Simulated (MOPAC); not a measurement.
# LiF at PM7: moving one setting at a time

Which settings matter? One reference run, then one change at a time; some changes are unwise on purpose.

Method: PM7, atoms fixed, no spin polarisation, in MOPAC 23.2.5.

### 1 The starting structure

Symmetry: P-6m2, No. 187, hexagonal system. Conventional cell: a = 3.086 Å, b = 3.086 Å, c = 24.600 Å, α = 90.00°, β = 90.00°, γ = 120.00°. Around Li (site symmetry -6m2) lie 3 F at 1.78 Å. F (site symmetry -6m2) is surrounded by 3 Li at 1.78 Å.

As a file:

```cif
data_structure
_symmetry_space_group_name_H-M 'P-6m2'
_symmetry_Int_Tables_number 187
_cell_length_a 3.0860
_cell_length_b 3.0860
_cell_length_c 24.6000
_cell_angle_alpha 90.000
_cell_angle_beta 90.000
_cell_angle_gamma 120.000
_cell_volume 202.89
loop_
_atom_site_label
_atom_site_type_symbol
_atom_site_symmetry_multiplicity
_atom_site_Wyckoff_symbol
_atom_site_fract_x
_atom_site_fract_y
_atom_site_fract_z
_atom_site_occupancy
Li1 Li 1 c 0.33333 0.66667 0.00000 1
F1 F 1 e 0.66667 0.33333 0.00000 1
```

The cell holds a single layer (honeycomb monolayer) with vacuum along c; the form is built, and need not be the compound's stable one.

### 2 The reference run

The gap of PM6 and PM7 is a difference of Hartree-Fock-like orbital energies, with no screening; it often comes out too large, and it hangs on the parameters.

Input file run.mop:

```
PM7 1SCF GRADIENTS AUX(PRECISION=6) THREADS=1
crystal as a cluster of 4x4x1 conventional cells

Li 0.000000 1 1.781727 1 8.200000 1
F 1.543021 1 0.890864 1 8.200000 1
Li -1.543021 1 4.454318 1 8.200000 1
F -0.000000 1 3.563454 1 8.200000 1
Li -3.086042 1 7.126909 1 8.200000 1
F -1.543021 1 6.236045 1 8.200000 1
Li -4.629063 1 9.799499 1 8.200000 1
F -3.086042 1 8.908636 1 8.200000 1
Li 3.086042 1 1.781727 1 8.200000 1
F 4.629063 1 0.890864 1 8.200000 1
Li 1.543021 1 4.454318 1 8.200000 1
F 3.086042 1 3.563454 1 8.200000 1
Li 0.000000 1 7.126909 1 8.200000 1
F 1.543021 1 6.236045 1 8.200000 1
Li -1.543021 1 9.799499 1 8.200000 1
F -0.000000 1 8.908636 1 8.200000 1
Li 6.172084 1 1.781727 1 8.200000 1
F 7.715105 1 0.890864 1 8.200000 1
Li 4.629063 1 4.454318 1 8.200000 1
F 6.172084 1 3.563454 1 8.200000 1
Li 3.086042 1 7.126909 1 8.200000 1
F 4.629063 1 6.236045 1 8.200000 1
Li 1.543021 1 9.799499 1 8.200000 1
F 3.086042 1 8.908636 1 8.200000 1
Li 9.258126 1 1.781727 1 8.200000 1
F 10.801147 1 0.890864 1 8.200000 1
Li 7.715105 1 4.454318 1 8.200000 1
F 9.258126 1 3.563454 1 8.200000 1
Li 6.172084 1 7.126909 1 8.200000 1
F 7.715105 1 6.236045 1 8.200000 1
Li 4.629063 1 9.799499 1 8.200000 1
F 6.172084 1 8.908636 1 8.200000 1
Tv 12.344168 1 0.000000 1 0.000000 1
Tv -6.172084 1 10.690363 1 0.000000 1
```

Launch:

```
$ mopac run.mop
```

The program printed, cut to the lines that bear on the results:

```text
[...]
           Empirical Formula: Li16 F16  =    32 atoms
[...]
     SCF FIELD WAS ACHIEVED
[...]
                                                       MOPAC v23.2.5 Linux
          FINAL HEAT OF FORMATION =      -2146.90534 KCAL/MOL =   -8982.65193 KJ/MOL
          GRADIENT NORM           =         68.72342          =       12.14870 PER ATOM
          IONIZATION POTENTIAL    =         11.999459 EV
          HOMO LUMO ENERGIES (EV) =        -11.999  1.856
          NO. OF FILLED LEVELS    =         64
          MOLECULAR WEIGHT        =        415.0144         POINT GROUP:  C2v
          SCF CALCULATIONS        =          1
          WALL-CLOCK TIME         =      0.172 SECONDS
          COMPUTATION TIME        =      0.170 SECONDS
[...]
                             CARTESIAN COORDINATES
   1   Li        0.000000000     1.781727000     8.200000000
   2    F        1.543021000     0.890864000     8.200000000
   3   Li       -1.543021000     4.454318000     8.200000000
   4    F       -0.000000000     3.563454000     8.200000000
   5   Li       -3.086042000     7.126909000     8.200000000
   6    F       -1.543021000     6.236045000     8.200000000
   7   Li       -4.629063000     9.799499000     8.200000000
   8    F       -3.086042000     8.908636000     8.200000000
   9   Li        3.086042000     1.781727000     8.200000000
  10    F        4.629063000     0.890864000     8.200000000
  11   Li        1.543021000     4.454318000     8.200000000
  12    F        3.086042000     3.563454000     8.200000000
  13   Li        0.000000000     7.126909000     8.200000000
[...]
              NET ATOMIC CHARGES AND DIPOLE CONTRIBUTIONS
  ATOM NO.   TYPE          CHARGE      No. of ELECS.   s-Pop       p-Pop
    1         Li           0.901783        0.0982     0.09780     0.00042
    2          F          -0.901783        7.9018     1.96278     5.93900
    3         Li           0.901783        0.0982     0.09780     0.00042
    4          F          -0.901783        7.9018     1.96278     5.93900
    5         Li           0.901784        0.0982     0.09780     0.00042
    6          F          -0.901783        7.9018     1.96278     5.93900
    7         Li           0.901784        0.0982     0.09780     0.00042
    8          F          -0.901783        7.9018     1.96278     5.93900
    9         Li           0.901783        0.0982     0.09780     0.00042
   10          F          -0.901783        7.9018     1.96278     5.93900
   11         Li           0.901783        0.0982     0.09780     0.00042
   12          F          -0.901783        7.9018     1.96278     5.93900
[...]
 * JOB ENDED NORMALLY *
[...]
```

Run time: 0.25 s. Hardware: 1 thread of Arm Neoverse N1, shared host; peak memory 0.014 GiB.

Gap 13.86 eV. The 32 atoms of the cluster fold only a few k-points onto the zone centre, so gap and energy may not be converged in the cluster's size.

### 3 Change: method = PM6-ORG

Changes to run.mop since step 2:

```diff
@@ -1,2 +1,2 @@
-PM7 1SCF GRADIENTS AUX(PRECISION=6) THREADS=1
+PM6-ORG 1SCF GRADIENTS AUX(PRECISION=6) THREADS=1
 crystal as a cluster of 4x4x1 conventional cells
```

Launch:

```
$ mopac run.mop
```

The program printed:

```text
[... start of the log left out ...]
    20         F          6.1721      3.5635      8.2000
    21        Li          3.0860      7.1269      8.2000
    22         F          4.6291      6.2360      8.2000
    23        Li          1.5430      9.7995      8.2000
    24         F          3.0860      8.9086      8.2000
    25        Li          9.2581      1.7817      8.2000
    26         F         10.8011      0.8909      8.2000
    27        Li          7.7151      4.4543      8.2000
    28         F          9.2581      3.5635      8.2000
    29        Li          6.1721      7.1269      8.2000
    30         F          7.7151      6.2360      8.2000
    31        Li          4.6291      9.7995      8.2000
    32         F          6.1721      8.9086      8.2000

          DATA ARE NOT AVAILABLE FOR ELEMENT NO.  3

          Parameters for some elements are missing

           Empirical Formula: Li16 F16  =    32 atoms

 ******************************************************************************
 *                                                                            *
 *     Error and normal termination messages reported in this calculation     *
 *                                                                            *
 * Parameters for some elements are missing                                   *
 * JOB ENDED NORMALLY                                                         *
 *                                                                            *
 ******************************************************************************

 TOTAL JOB TIME:             0.01 SECONDS

 == MOPAC DONE ==
```

Wall time 0.07 s (1 thread of Arm Neoverse N1, shared host); peak memory 0.014 GiB.

The program refused the job: «Parameters for some elements are missing».

### 4 Change: method = PM3

Changes to run.mop since step 3:

```diff
@@ -1,2 +1,2 @@
-PM6-ORG 1SCF GRADIENTS AUX(PRECISION=6) THREADS=1
+PM3 1SCF GRADIENTS AUX(PRECISION=6) THREADS=1
 crystal as a cluster of 4x4x1 conventional cells
```

Launch:

```
$ mopac run.mop
```

The program printed, cut to the lines that bear on the results:

```text
[...]
           Empirical Formula: Li16 F16  =    32 atoms
[...]
     SCF FIELD WAS ACHIEVED
[...]
                                                       MOPAC v23.2.5 Linux
          FINAL HEAT OF FORMATION =      -1539.31398 KCAL/MOL =   -6440.48971 KJ/MOL
          GRADIENT NORM           =        192.83029          =       34.08790 PER ATOM
          IONIZATION POTENTIAL    =         15.136858 EV
          HOMO LUMO ENERGIES (EV) =        -15.137 -0.404
          NO. OF FILLED LEVELS    =         64
          MOLECULAR WEIGHT        =        415.0144         POINT GROUP:  C2v
          SCF CALCULATIONS        =          1
          WALL-CLOCK TIME         =      0.195 SECONDS
          COMPUTATION TIME        =      0.194 SECONDS
[...]
              NET ATOMIC CHARGES AND DIPOLE CONTRIBUTIONS
  ATOM NO.   TYPE          CHARGE      No. of ELECS.   s-Pop       p-Pop
    1         Li           0.137948        0.8621     0.20274     0.65932
    2          F          -0.137945        7.1379     1.47506     5.66289
    3         Li           0.137950        0.8621     0.20275     0.65930
    4          F          -0.137965        7.1380     1.47509     5.66288
    5         Li           0.137951        0.8620     0.20272     0.65933
    6          F          -0.137950        7.1380     1.47507     5.66288
    7         Li           0.137957        0.8620     0.20272     0.65932
    8          F          -0.137938        7.1379     1.47505     5.66289
    9         Li           0.137952        0.8620     0.20273     0.65931
   10          F          -0.137952        7.1380     1.47507     5.66288
   11         Li           0.137951        0.8620     0.20273     0.65932
   12          F          -0.137958        7.1380     1.47508     5.66288
[...]
 * JOB ENDED NORMALLY *
[...]
```

Run time: 0.27 s. Hardware: 1 thread of Arm Neoverse N1, shared host; peak memory 0.014 GiB.

Totals of another method or basis aren't compared here.

### 5 Change: method = PM6-D3H4

Changes to run.mop since step 4:

```diff
@@ -1,2 +1,2 @@
-PM3 1SCF GRADIENTS AUX(PRECISION=6) THREADS=1
+PM6-D3H4 1SCF GRADIENTS AUX(PRECISION=6) THREADS=1
 crystal as a cluster of 4x4x1 conventional cells
```

Launch:

```
$ mopac run.mop
```

The program printed, cut to the lines that bear on the results:

```text
[...]
           Empirical Formula: Li16 F16  =    32 atoms
[...]
     SCF FIELD WAS ACHIEVED
[...]
                                                       MOPAC v23.2.5 Linux
          FINAL HEAT OF FORMATION =      -2003.32435 KCAL/MOL =   -8381.90907 KJ/MOL
          GRADIENT NORM           =         36.72151          =       6.49151 PER ATOM
          IONIZATION POTENTIAL    =         12.887753 EV
          HOMO LUMO ENERGIES (EV) =        -12.888  3.195
          NO. OF FILLED LEVELS    =         64
          MOLECULAR WEIGHT        =        415.0144         POINT GROUP:  C2v
          SCF CALCULATIONS        =          1
          WALL-CLOCK TIME         =      0.203 SECONDS
          COMPUTATION TIME        =      0.199 SECONDS
[...]
              NET ATOMIC CHARGES AND DIPOLE CONTRIBUTIONS
  ATOM NO.   TYPE          CHARGE      No. of ELECS.   s-Pop       p-Pop
    1         Li           0.863889        0.1361     0.11525     0.02086
    2          F          -0.863889        7.8639     1.97076     5.89312
    3         Li           0.863889        0.1361     0.11525     0.02086
    4          F          -0.863889        7.8639     1.97076     5.89312
    5         Li           0.863889        0.1361     0.11525     0.02086
    6          F          -0.863889        7.8639     1.97076     5.89313
    7         Li           0.863889        0.1361     0.11525     0.02086
    8          F          -0.863889        7.8639     1.97076     5.89312
    9         Li           0.863888        0.1361     0.11525     0.02086
   10          F          -0.863889        7.8639     1.97076     5.89312
   11         Li           0.863889        0.1361     0.11525     0.02086
   12          F          -0.863889        7.8639     1.97076     5.89312
[...]
 * JOB ENDED NORMALLY *
[...]
```

Wall time 0.27 s (1 thread of Arm Neoverse N1, shared host); peak memory 0.018 GiB.

Totals of another method or basis aren't compared here.

(Continued in part 2 of 2.)
